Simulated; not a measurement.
**CdPt in the L10 ordering: electron–phonon coupling and resistivity**

Question: is the lattice of CdPt in the L10 ordering stable, and if so, what are its coupling constant and resistivity?

Program: an electronic-structure code. Level of theory: DFT PBEsol, scalar-relativistic, plane waves, PAW. Results are calculated unless marked as measured.

The structure was built from a prototype and need not be the compound's stable phase.

## Step 1: The starting structure

Symmetry: P4/mmm, No. 123, tetragonal system. The conventional cell has a = 2.960 Å, b = 2.960 Å, c = 4.186 Å, α = 90.00°, β = 90.00°, γ = 90.00°. Cd has 4 Cd at 2.96 Å and 8 Pt at 2.96 Å nearest. Nearest to Pt lie 4 Pt at 2.96 Å and 8 Cd at 2.96 Å. Farther neighbours are not listed.

Coordinates:

```cif
data_structure
_symmetry_space_group_name_H-M 'P 1'
_symmetry_Int_Tables_number 1
_cell_length_a 2.9598
_cell_length_b 2.9598
_cell_length_c 4.1859
_cell_angle_alpha 90.000
_cell_angle_beta 90.000
_cell_angle_gamma 90.000
_cell_volume 36.67
loop_
_atom_site_label
_atom_site_type_symbol
_atom_site_fract_x
_atom_site_fract_y
_atom_site_fract_z
_atom_site_occupancy
Cd1 Cd 0.00000 0.00000 0.00000 1
Pt2 Pt 0.50000 0.50000 0.50000 1
```

## Step 2: Rough relaxation

The start is far from rest, so a relaxation with loose thresholds does the first part.

File input.yaml:

```yaml
crystal:
  lattice:
    - [2.95983, 0.0, 0.0]
    - [0.0, 2.95983, 0.0]
    - [0.0, 0.0, 4.18588]
  atoms:
    - { symbol: Cd, position: [0.0, 0.0, 0.0] }
    - { symbol: Pt, position: [0.5, 0.5, 0.5] }
kpoints:
  mp_grid: { grid: [6, 6, 6] }
hamiltonian:
  xc: pbesol
scf:
  occupations: { method: gaussian, width: 0.1 }
output:
  forces: true
  stress: true
  eigenvalues: true
relax:
  adjacent_minimum: "off"
  f_tol: 0.05
  max_steps: 80
  cell: { stress_tol: 0.5 }
```

The run is started by

```
dft run input.yaml --threads 4 --pin off --max-ram 8192MiB --backend cpu --events-out ev --progress --plain --runs-dir out
```

Numbers of over 12 decimals in the logs are rounded to 6 here.

Log:

```text
The last accepted step is kept in <dir> (removed where the run ends without a failure and the disk answers)
Engine: dft, aarch64-unknown-linux-gnu
Pseudopotentials: kind: paw
Pseudopotential: Cd, paw, valence charge 20, recommended cutoff 420 eV (normal), Cd.paw
Pseudopotential: Pt, paw, valence charge 18, recommended cutoff 420 eV (normal), Pt.paw
Functional definition: PBEsol
  exchange = pbesol_x
  correlation = pbesol_c
Crystal: 2 atoms, lattice volume = 36.671 Å³
Basis set: ecut = 420 eV, 681 PW (Γ), exchange–correlation on 40×40×60 points (8 copies of the dense FFT grid, shifted against one another)
Bands: 23, of which v1, the nominal top of the filled ones, is band 19 counted from 1 (18 counted from 0)
Symmetry: 16 space group operations
Space group: P4/mmm (ITA 123), of the structure as read, at distance tolerance 3.3e-5 Å
k-points: 40 of 216
Non-local potential: Cd, projectors of the file, l = 0: 3, l = 1: 2, l = 2: 2, l = 3: 1
Non-local potential: Pt, projectors of the file, l = 0: 3, l = 1: 2, l = 2: 2, l = 3: 1
PAW form: soft (Blöchl's): semilocal exchange-correlation on the pseudo side does not see the compensation charge
PAW frozen core: Cd, regenerated for the run's functional, and the local potential with it (the file was generated under x = pbe(κ = 0.804, μ = 0.219515), c = pbe(β = 0.066725))
PAW frozen core: Pt, regenerated for the run's functional, and the local potential with it (the file was generated under x = pbe(κ = 0.804, μ = 0.219515), c = pbe(β = 0.066725))
PAW one-centre angular grid: Cd, 590 points (default); XC on 64 Gauss nodes
PAW one-centre angular grid: Pt, 590 points (default); XC on 64 Gauss nodes
Initial density: superposition of atomic densities (neutral atoms: chi_scale 0, normalization atom), corrected by the library's trained network
Initial wavefunctions: pseudopotential atomic-orbital guess
Functional: x = pbesol(κ = 0.804, μ = 0.123457), c = pbesol(β = 0.046)
SCF iter   1: F=—  HF=-20568.402771 eV  |F-HF|=—  |Δ(HF+E_count)|=         —  Δρ=1.11e-2  dr2=5.58e-2  ethr=1.77e-3  ⟨swp⟩=5.3  Hψ=3551  notcnv=0
preconditioner: auto → none  [insulator: Δε(μ)=0.250 eV  Ē_g=11.212 eV  σ=0.100 eV  W_gap=0.53  n_scr=14 (ndim 8)  ℏωp=28.8 eV  f_vac=0.000  D(μ)=0.63/eV (n_scr^D=2)  ε∞_Penn≈7.6]
SCF iter   2: F=—  HF=-20568.390551 eV  |F-HF|=—  |Δ(HF+E_count)|=   1.22e-2  Δρ=3.34e-3  dr2=3.55e-3  ethr=1.47e-4  ⟨swp⟩=1.7  Hψ=1413  notcnv=0
SCF iter   3: F=—  HF=-20568.389734 eV  |F-HF|=—  |Δ(HF+E_count)|=   8.17e-4  Δρ=8.51e-4  dr2=1.13e-4  ethr=9.35e-6  ⟨swp⟩=2.0  Hψ=1051  notcnv=0
SCF iter   4: F=—  HF=-20568.389705 eV  |F-HF|=—  |Δ(HF+E_count)|=   2.88e-5  Δρ=1.93e-4  dr2=6.59e-6  ethr=2.97e-7  ⟨swp⟩=2.7  Hψ=1707  notcnv=0
SCF iter   5: F=—  HF=-20568.389666 eV  |F-HF|=—  |Δ(HF+E_count)|=   3.96e-5  Δρ=2.62e-5  dr2=9.94e-8  ethr=1.73e-8  ⟨swp⟩=2.2  Hψ=1445  notcnv=0
SCF iter   6: F=-20568.389666 eV  HF=-20568.389666 eV  |F-HF|=2.07e-9  |Δ(HF+E_count)|=   5.16e-8  Δρ=6.20e-6  dr2=5.40e-9  ethr=2.62e-10  ⟨swp⟩=2.8  Hψ=3487  notcnv=0
SCF 1 converged in 6 iterations: F = -20568.389666 eV  dr2 = 5.40e-9
  greatest PAW one-centre occupation: 1.000 electrons in one spin orbital (limit 2), on the Cd atom at site 0 (counted from 0), in its partial waves of l = 0
relax step   1: F+E_penalty+E_count = -20568.38966586 eV  Δ(F+E_penalty+E_count) = +0.000e0 eV  max|allowed force component| = 9.466e-30 eV/Å  Δτ_max = 0.0000 Å  P = -12.730 GPa  Ω = 36.671 Å³  (6 SCF iters, dr2 threshold 1.00e-7 eV, accepted)
Crystal: 2 atoms, lattice volume = 32.409 Å³
Basis set: ecut = 420 eV, 641 PW (Γ), exchange–correlation on 40×40×60 points (8 copies of the dense FFT grid, shifted against one another)
Initial density: handed on by an earlier stage of this run
Initial wavefunctions: those handed on with the density
iter 1 solved again at ethr=1.71e-4 eV; its pass at ethr=3.10e-3 eV (dr2=6.49e-2 eV) is discarded
SCF iter   1: F=—  HF=-20568.550405 eV  |F-HF|=—  |Δ(HF+E_count)|=         —  Δρ=1.13e-2  dr2=6.48e-2  ethr=1.71e-4  ⟨swp⟩=1.0  Hψ=4601  notcnv=0
preconditioner: auto → none  [insulator: Δε(μ)=0.213 eV  Ē_g=12.245 eV  σ=0.100 eV  W_gap=0.59  n_scr=14 (ndim 8)  ℏωp=30.6 eV  f_vac=0.000  D(μ)=0.81/eV (n_scr^D=2)  ε∞_Penn≈7.2]
SCF iter   2: F=—  HF=-20568.536148 eV  |F-HF|=—  |Δ(HF+E_count)|=   1.43e-2  Δρ=3.64e-3  dr2=4.45e-3  ethr=1.71e-4  ⟨swp⟩=2.0  Hψ=1167  notcnv=0
SCF iter   3: F=—  HF=-20568.535084 eV  |F-HF|=—  |Δ(HF+E_count)|=   1.06e-3  Δρ=8.30e-4  dr2=1.39e-4  ethr=1.17e-5  ⟨swp⟩=1.9  Hψ=1027  notcnv=0
SCF iter   4: F=—  HF=-20568.535064 eV  |F-HF|=—  |Δ(HF+E_count)|=   2.04e-5  Δρ=1.29e-4  dr2=2.63e-6  ethr=3.65e-7  ⟨swp⟩=2.7  Hψ=1805  notcnv=0
iter 5 did not close the SCF: its close was put off for the readings that it lacked (scf_convergence_deferred on its scf_iter line)
SCF iter   5: F=-20568.535063 eV  HF=-20568.535063 eV  |F-HF|=1.39e-8  |Δ(HF+E_count)|=   3.74e-7  Δρ=4.32e-5  dr2=1.90e-7  ethr=6.92e-9  ⟨swp⟩=2.1  Hψ=1528  notcnv=0
SCF iter   6: F=-20568.535063 eV  HF=-20568.535063 eV  |F-HF|=6.02e-9  |Δ(HF+E_count)|=   4.04e-8  Δρ=9.63e-6  dr2=1.48e-8  ethr=5.00e-10  ⟨swp⟩=2.5  Hψ=3416  notcnv=0
SCF 2 converged in 6 iterations: F = -20568.535063 eV  dr2 = 1.48e-8
relax step   2: F+E_penalty+E_count = -20568.53506325 eV  Δ(F+E_penalty+E_count) = -1.454e-1 eV  max|allowed force component| = 3.155e-30 eV/Å  Δτ_max = 0.0000 Å  P = +4.739 GPa  Ω = 32.409 Å³  energy of the carried Pulay correction = +1.364e-3 eV  (6 SCF iters, dr2 threshold 2.00e-7 eV, accepted)
Crystal: 2 atoms, lattice volume = 33.444 Å³
Basis set: ecut = 420 eV, 657 PW (Γ), exchange–correlation on 40×40×60 points (8 copies of the dense FFT grid, shifted against one another)
iter 1 solved again at ethr=1.11e-5 eV; its pass at ethr=3.10e-3 eV (dr2=4.23e-3 eV) is discarded
SCF iter   1: F=—  HF=-20568.550298 eV  |F-HF|=—  |Δ(HF+E_count)|=         —  Δρ=3.00e-3  dr2=4.24e-3  ethr=1.11e-5  ⟨swp⟩=1.0  Hψ=4637  notcnv=0
preconditioner: auto → none  [insulator: Δε(μ)=0.261 eV  Ē_g=11.986 eV  σ=0.100 eV  W_gap=0.68  n_scr=14 (ndim 8)  ℏωp=30.1 eV  f_vac=0.000  D(μ)=0.92/eV (n_scr^D=6)  ε∞_Penn≈7.3]
SCF iter   2: F=—  HF=-20568.549470 eV  |F-HF|=—  |Δ(HF+E_count)|=   8.29e-4  Δρ=1.05e-3  dr2=3.90e-4  ethr=1.11e-5  ⟨swp⟩=1.9  Hψ=1015  notcnv=0
SCF iter   3: F=—  HF=-20568.549390 eV  |F-HF|=—  |Δ(HF+E_count)|=   7.98e-5  Δρ=2.26e-4  dr2=1.09e-5  ethr=1.03e-6  ⟨swp⟩=2.0  Hψ=1047  notcnv=0
SCF iter   4: F=—  HF=-20568.549364 eV  |F-HF|=—  |Δ(HF+E_count)|=   2.53e-5  Δρ=5.78e-5  dr2=7.25e-7  ethr=2.87e-8  ⟨swp⟩=2.6  Hψ=1692  notcnv=0
iter 5 did not close the SCF: its close was put off for the readings that it lacked (scf_convergence_deferred on its scf_iter line)
SCF iter   5: F=-20568.549364 eV  HF=-20568.549364 eV  |F-HF|=7.07e-9  |Δ(HF+E_count)|=   1.71e-7  Δρ=1.61e-5  dr2=1.97e-8  ethr=1.91e-9  ⟨swp⟩=2.0  Hψ=1465  notcnv=0
SCF iter   6: F=-20568.549364 eV  HF=-20568.549364 eV  |F-HF|=4.37e-11  |Δ(HF+E_count)|=   8.77e-9  Δρ=1.05e-6  dr2=1.81e-10  ethr=5.18e-11  ⟨swp⟩=1.9  Hψ=2751  notcnv=0
SCF 3 converged in 6 iterations: F = -20568.549364 eV  dr2 = 1.81e-10
relax step   3: F+E_penalty+E_count = -20568.54936423 eV  Δ(F+E_penalty+E_count) = -1.430e-2 eV  max|allowed force component| = 3.155e-30 eV/Å  Δτ_max = 0.0000 Å  P = -0.886 GPa  Ω = 33.444 Å³  energy of the carried Pulay correction = +1.013e-3 eV  (6 SCF iters, dr2 threshold 2.00e-7 eV, accepted)
[...]
relax step   4: F+E_penalty+E_count = -20568.55037883 eV  Δ(F+E_penalty+E_count) = -1.015e-3 eV  max|allowed force component| = 1.035e-29 eV/Å  Δτ_max = 0.0000 Å  P = -0.114 GPa  Ω = 33.289 Å³  energy of the carried Pulay correction = +1.063e-3 eV  (6 SCF iters, dr2 threshold 2.00e-7 eV, accepted)
Basis set: ecut = 420 eV, 657 PW (Γ), exchange–correlation on 40×40×54 points (8 copies of the dense FFT grid, shifted against one another)
Initial wavefunctions: pseudopotential atomic-orbital guess (no wavefunctions were taken with the density)
iter 1 solved again at ethr=7.48e-9 eV; its pass at ethr=3.10e-3 eV (dr2=2.84e-6 eV) is discarded
SCF iter   1: F=—  HF=-20568.549163 eV  |F-HF|=—  |Δ(HF+E_count)|=         —  Δρ=2.59e-4  dr2=3.52e-6  ethr=7.48e-9  ⟨swp⟩=3.3  Hψ=6059  notcnv=0
preconditioner: auto → none  [insulator: Δε(μ)=0.245 eV  Ē_g=12.020 eV  σ=0.100 eV  W_gap=0.70  n_scr=14 (ndim 8)  ℏωp=30.2 eV  f_vac=0.000  D(μ)=0.94/eV (n_scr^D=6)  ε∞_Penn≈7.3]
SCF iter   2: F=—  HF=-20568.549159 eV  |F-HF|=—  |Δ(HF+E_count)|=   4.21e-6  Δρ=1.17e-4  dr2=7.57e-7  ethr=7.48e-9  ⟨swp⟩=2.0  Hψ=1382  notcnv=0
SCF iter   3: F=—  HF=-20568.549160 eV  |F-HF|=—  |Δ(HF+E_count)|=   4.03e-7  Δρ=2.74e-5  dr2=7.15e-8  ethr=1.99e-9  ⟨swp⟩=2.0  Hψ=1248  notcnv=0
SCF iter   4: F=—  HF=-20568.549160 eV  |F-HF|=—  |Δ(HF+E_count)|=   2.41e-9  Δρ=4.51e-6  dr2=2.04e-9  ethr=1.88e-10  ⟨swp⟩=2.0  Hψ=1520  notcnv=0
iter 5 did not close the SCF: its close was put off for the readings that it lacked (scf_convergence_deferred on its scf_iter line)
SCF iter   5: F=-20568.549160 eV  HF=-20568.549160 eV  |F-HF|=2.18e-11  |Δ(HF+E_count)|=   1.31e-9  Δρ=8.40e-7  dr2=6.03e-11  ethr=5.37e-12  ⟨swp⟩=2.1  Hψ=1106  notcnv=0
SCF iter   6: F=-20568.549160 eV  HF=-20568.549160 eV  |F-HF|=0.00e0  |Δ(HF+E_count)|=  3.27e-11  Δρ=7.41e-8  dr2=1.25e-12  ethr=1.00e-12  ⟨swp⟩=2.0  Hψ=2709  notcnv=0
SCF 5 converged in 6 iterations: F = -20568.549160 eV  dr2 = 1.25e-12
relax step   5: F+E_penalty+E_count = -20568.54915967 eV  Δ(F+E_penalty+E_count) = +1.219e-3 eV  max|allowed force component| = 9.861e-30 eV/Å  Δτ_max = 0.0000 Å  P = -0.104 GPa  Ω = 33.289 Å³  stress off target by 3.47e-1 GPa  SCF on the basis re-selected at this cell (its energy is not comparable with the rows above)  (6 SCF iters)
basis re-selected at this cell: Δ(F+E_penalty+E_count) = +1.219e-3 eV, ΔP = +0.010 GPa vs the last step (what re-selecting the basis moved, of the pressure what is left beyond the Pulay correction that the steps carried, after the strain that the cell walked since its last selection, with what the two solves' SCF thresholds leave and, on support functions, any second-order correction that the steps lacked; it is no measure of the basis error at this ecutwfc). The dense FFT grid was sized anew with the basis: this SCF ran on 20×20×27 points, the steps before it on 20×20×30, so part of this shift can come from that change (see relax.cell in the input reference). [rest of the remark cut]
SCF converged after 6 iterations
Free energy (F): -20568.549160 eV
Harris-Foulkes:  -20568.549160 eV  (|F-HF|=0.00e0)
Internal energy: -20568.544451 eV  (E = F + TS)
E sigma→0 (E₀):  -20568.546805 eV
Entropy (-TS):   -0.004709 eV (-2.355 meV/atom)
Fermi energy:    19.965255 eV
--- Per-component energies (eV) ---
  E_band       = -467.107654
  E_kinetic    = 1144.868325
  E_local      = -4099.677022  (includes V_loc(G=0)·N_el)
  E_nonlocal   = 239.333631
  E_hartree    = 1801.404785
  E_xc         = -437.150336
  E_vxc        = -525.268052  (∫ρ·V_xc dr)
  E_paw        = -13329.379568  (= ΣΔE_a)
  E_vpaw       = -829.174271  (= ΣTr[D̂ρ^β])
  E_aug_tail   = 0.000196  (compensation charges beyond the density's cutoff)
  E_ewald      = -5888.573404
  E_core_change = 0.628941  (= ΣΔE_core)
  E_smearing   = -0.004709  (= −TS)
  E_closure    = 0.000000  (closes the sum)
  Σ components = -20568.549160   (vs F -20568.549160, Δ=0.00e0)
--- Forces (eV/Å), atoms counted from 1 ---
  atom   1  Cd     0.00000000    -0.00000000     0.00000000
  atom   2  Pt     0.00000000     0.00000000     0.00000000
  max |Σ_I F_I| component: 1.89e-29 eV/Å
--- Stress (GPa, compression-positive) ---
        0.017426       0.000000       0.000000
        0.000000       0.017426       0.000000
        0.000000       0.000000      -0.346595
  P = ⅓ Tr σ = -0.1039 GPa (-1.039 kbar)
--- Band table (eV; the first three rows and the last of 40) ---
  k-point 0: bands = [... 15 lower, 16.0735, 18.4528, 18.4528, 19.0614, 20.7360, 26.3869, 28.9781, 28.9781]
  k-point 1: bands = [... 15 lower, 15.8428, 18.2794, 18.2794, 19.0449, 19.3039, 28.4418, 29.6265, 29.6265]
  k-point 2: bands = [... 15 lower, 15.2752, 17.6303, 17.9546, 17.9546, 19.0119, 31.3559, 31.3559, 32.1443]
  k-point 39: bands = [... 15 lower, 15.4304, 18.0607, 20.0879, 24.0202, 25.0726, 25.0726, 25.7131, 25.7178]
--- Relaxed structure (4 steps of the walk, 4 accepted, 1 SCFs on fresh bases) ---
  F+E_penalty+E_count = -20568.54915967 eV   max|allowed force component| = 9.861e-30 eV/Å   (the final SCF, on the basis selected at the relaxed cell)
  cell:  # Å, volume = 33.2888 Å³
    - [2.898597, 0, 0.0]
    - [0, 2.898597, 0.0]
    - [0.0, 0.0, 3.962072]
  atoms:
    - { symbol: Cd, position: [0, 0, 0.0] }
    - { symbol: Pt, position: [0.5, 0.5, 0.500000] }
```

Run time: 2.3 s. Hardware: 4 threads of Arm Neoverse V2, shared host; peak memory 0.28 GiB; 7.8 s of CPU time.

Relaxation path:

```csv
step,energy less that of the first step (eV),largest force component (eV/Å),pressure (GPa),volume (Å³)
1,0.0000,0.0000,-12.73,36.67
2,-0.1454,0.0000,4.74,32.41
3,-0.1597,0.0000,-0.89,33.44
4,-0.1607,0.0000,-0.11,33.29
5*,-0.1595,0.0000,-0.10,33.29
```

Relaxation steps marked * repeat the geometry before them on a plane-wave basis chosen anew for their cell, so energy and pressure can jump there.

Forces are held to the 16 operations that the run works with; a distortion that breaks them can't arise in this run.

```csv
"conventional cell, symmetrised",before,after,change
a (Å),2.960,2.899,-2.1 %
b (Å),2.960,2.899,-2.1 %
c (Å),4.186,3.962,-5.3 %
volume (Å³/atom),18.34,16.64,-9.2 %
```

Final coordinates:

```cif
data_structure
_symmetry_space_group_name_H-M 'P 1'
_symmetry_Int_Tables_number 1
_cell_length_a 2.8986
_cell_length_b 2.8986
_cell_length_c 3.9621
_cell_angle_alpha 90.000
_cell_angle_beta 90.000
_cell_angle_gamma 90.000
_cell_volume 33.29
loop_
_atom_site_label
_atom_site_type_symbol
_atom_site_fract_x
_atom_site_fract_y
_atom_site_fract_z
_atom_site_occupancy
Cd1 Cd 0.00000 0.00000 0.00000 1
Pt2 Pt 0.50000 0.50000 0.50000 1
```

Numbers from this step:

```yaml
pressure: -0.1039 GPa
volume_per_atom: 16.64 Å³
metallic_on_mesh: yes
gap_on_the_k_mesh: 0 eV
```

The largest force is now zero by symmetry and the largest stress component 0.35 GPa.

## Step 3: Relaxation

Lattice constant and positions set the bands and the force constants, so the cell is relaxed first.

File input.yaml:

```yaml
crystal:
  lattice:
    - [2.8985972636, 0.0, 0.0]
    - [0.0, 2.8985972636, 0.0]
    - [0.0, 0.0, 3.9620718836]
  atoms:
    - { symbol: Cd, position: [0.0, 0.0, 0.0] }
    - { symbol: Pt, position: [0.5, 0.5, 0.5] }
kpoints:
  mp_grid: { grid: [10, 10, 8] }
hamiltonian:
  xc: pbesol
scf:
  occupations: { method: gaussian, width: 0.1 }
output:
  forces: true
  stress: true
  eigenvalues: true
  write_density: true
  write_potential: true
  elf: true
  volumetric_format: npy
relax:
  adjacent_minimum: "off"
  f_tol: 0.005
  max_steps: 80
  cell: { stress_tol: 0.05 }
```

Log:

```text
[the first part of the log is left out]
  E_xc         = -437.148755
  E_vxc        = -525.268033  (∫ρ·V_xc dr)
  E_paw        = -13329.330426  (= ΣΔE_a)
  E_vpaw       = -829.018377  (= ΣTr[D̂ρ^β])
  E_aug_tail   = 0.000183  (compensation charges beyond the density's cutoff)
  E_ewald      = -5891.165529
  E_core_change = 0.628941  (= ΣΔE_core)
  E_smearing   = -0.003065  (= −TS)
  E_closure    = 0.000000  (closes the sum)
  Σ components = -20568.545583   (vs F -20568.545583, Δ=0.00e0)
[...]
--- Stress (GPa, compression-positive) ---
       -0.004520       0.000000       0.000000
        0.000000      -0.004520       0.000000
        0.000000       0.000000      -0.000284
  P = ⅓ Tr σ = -0.0031 GPa (-0.031 kbar)
--- Band table (eV; the first three rows and the last of 105) ---
[...]
--- Relaxed structure (5 steps of the walk, 4 accepted, 1 SCFs on fresh bases) ---
[...]
cell:  # Å, volume = 33.2449 Å³
    - [2.945929, 0, 0.0]
    - [0, 2.945929, 0.0]
    - [0.0, 0.0, 3.830724]
  atoms:
    - { symbol: Cd, position: [0, 0, 0.0] }
    - { symbol: Pt, position: [0.5, 0.5, 0.5] }
```

It took 5.5 s on 4 threads; peak memory 0.34 GiB.

Relaxation path:

```csv
step,energy less that of the first step (eV),largest force component (eV/Å),pressure (GPa),volume (Å³)
1,0.0000,0.0000,-0.14,33.29
2,-0.0122,0.0000,0.03,33.24
3,-0.0126,0.0000,-0.07,33.26
4,-0.0126,0.0000,0.16,33.21
5,-0.0126,0.0000,0.00,33.24
6,-0.0125,0.0000,0.00,33.24
```

The log counts 1 steps on a newly chosen plane-wave basis, not all of them marked here; energy and pressure can jump at such steps. Relaxation step 4 was tried and not accepted.

```csv
"conventional cell, symmetrised",before,after,change
a (Å),2.899,2.946,+1.6 %
b (Å),2.899,2.946,+1.6 %
c (Å),3.962,3.831,-3.3 %
volume (Å³/atom),16.64,16.62,-0.1 %
```

Final coordinates:

```cif
data_structure
_symmetry_space_group_name_H-M 'P 1'
_symmetry_Int_Tables_number 1
_cell_length_a 2.9459
_cell_length_b 2.9459
_cell_length_c 3.8307
_cell_angle_alpha 90.000
_cell_angle_beta 90.000
_cell_angle_gamma 90.000
_cell_volume 33.24
loop_
_atom_site_label
_atom_site_type_symbol
_atom_site_fract_x
_atom_site_fract_y
_atom_site_fract_z
_atom_site_occupancy
Cd1 Cd 0.00000 0.00000 0.00000 1
Pt2 Pt 0.50000 0.50000 0.50000 1
```

This step gave:

```yaml
pressure: -0.003108 GPa
volume_per_atom: 16.62 Å³
```

ELF in the ac plane at fractional y = 0.000, with atoms of Cd within 0.2 Å of it. It is the smooth field of the valence electrons, not physical close to the nuclei.

Ten even steps from '0' (0.14) to '9' (0.92):
```
986421000012468
765320000002356
443210000001234
322100011000122
110000111100001
000001111110000
000011111111000
000011111111000
000011122111000
000011122111000
000011122111000
000011111111000
000011111111000
000001111110000
110000111100001
322100011000122
443210000001234
765320000002356
986421000012468
996431000013469
```
Columns run along a (2.9 Å), rows up along c (3.8 Å). Atoms in or near the plane, at fractional coordinates: Cd at (0.00, 0.00).

Electrostatic potential energy in the ac plane at fractional y = 0.000, with atoms of Cd within 0.2 Å of it. With pseudopotentials it is smooth inside the atoms' cores, unlike the true potential.

Ten even steps from '_' (-11 eV) to '@' (23 eV):
```
______..::++%%%%%%%%++::..____
____..::--**%%%%%%%%**--::..__
....::--++##%%@@@@%%##++--::..
::::--++##%%@@@@@@@@%%##++--::
++++**##%%@@@@@@@@@@@@%%##**++
%%%%%%%%@@@@@@@@@@@@@@@@%%%%%%
@@@@@@@@@@@@@@@@@@@@@@@@@@@@@@
@@@@@@@@@@@@@@@@@@@@@@@@@@@@@@
@@@@@@@@@@@@@@@@@@@@@@@@@@@@@@
@@@@@@@@@@@@@@@@@@@@@@@@@@@@@@
@@@@@@@@@@@@@@@@@@@@@@@@@@@@@@
@@@@@@@@@@@@@@@@@@@@@@@@@@@@@@
@@@@@@@@@@@@@@@@@@@@@@@@@@@@@@
%%%%%%%%@@@@@@@@@@@@@@@@%%%%%%
++++**##%%@@@@@@@@@@@@%%##**++
::::--++##%%@@@@@@@@%%##++--::
....::--++##%%@@@@%%##++--::..
____..::--**%%%%%%%%**--::..__
______..::++%%%%%%%%++::..____
______..::++##%%%%##++::..____
```
Columns run along a (2.9 Å; values clipped at the 3rd and 97th percentile), rows up along c (3.8 Å). Atoms in or near the plane, at fractional coordinates: Cd at (0.00, 0.00).

Valence density in the ac plane at fractional y = 0.000, with atoms of Cd within 0.2 Å of it. It is the smooth field of the valence electrons, not physical close to the nuclei.

Ten steps, logarithmic in the rise over the least value, from '0' (0 e/Å³) to '9' (27 e/Å³):
```
998642100124689
887531000013578
765421000012456
443210000001234
221100000000112
110000000000001
000000000000000
000000000000000
000000011000000
000000111100000
000000011000000
000000000000000
000000000000000
110000000000001
221100000000112
443210000001234
765421000012456
887531000013578
998642100124689
998642100124689
```
Columns run along a (2.9 Å), rows up along c (3.8 Å). Atoms in or near the plane, at fractional coordinates: Cd at (0.00, 0.00).

The largest force is now zero by symmetry and the largest stress component 0.0045 GPa.

(Continued in part 2 of 5.)

[Logs are printed without paths, hosts, clocks, repeated set-up lines and the standing remarks that a program may print on its own settings, such as how far it seeks lower states.]

[Hosts, paths, dates, database ids (printed as entryN), source tags and the programs' standing remarks are cut or masked in the printed files.]
